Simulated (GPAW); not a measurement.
CuO:

```xyz
2
Lattice="2.5526 0.0000 0.0000 0.0000 2.5526 0.0000 0.0000 0.0000 2.5526" Properties=species:S:1:pos:R:3 pbc="T T T"
Cu    0.0000    0.0000    0.0000
O     1.2763    1.2763    1.2763
```

Measurements of this composition are mostly on another form, of space group No. 15.

Base run:

```yaml
Program: GPAW 26.7.0
Functional: TPSS
Potentials_or_basis: GPAW PAW data sets (gpaw-data 1.2.1)
Cutoff: 800 eV
Basis: pw
k_mesh: 8 × 8 × 8
Occupations: fermi-dirac, width 0.05 eV
Spin: no spin polarisation
```

Its results: pressure 14.8 GPa.

The run is repeated on the same cell with these changes: functional from TPSS to PBE; k mesh from 8 × 8 × 8 to 10 × 10 × 10. What comes out?

Pressure 22.3 GPa.

Several settings changed at once, so the effect can't be laid on one alone.

Caveats: with this Cu data set, volumes or pressures lay over 1.5 % or 2 GPa off other programs in two to four cells of ten; an odd number of electrons without spin polarisation forces a metal; a magnetic or distorted state may lie lower; the run has no spin polarisation; the PAW data sets were made with another functional, which shifts forces and pressure a little (some runs); so large a pressure means that the cell lies far from this level's equilibrium, or that cutoff or potentials fall short (some runs).

Not every run made on this cell is shown here.

Wall-clock times with 2 atoms in the input: PBE single point, 22 s on one thread of Arm Neoverse V1; TPSS band structure, 87 s on one thread of Arm Neoverse V2. The times give a sense of scale, and aren't a controlled comparison. The hosts were shared, so the times are rough.
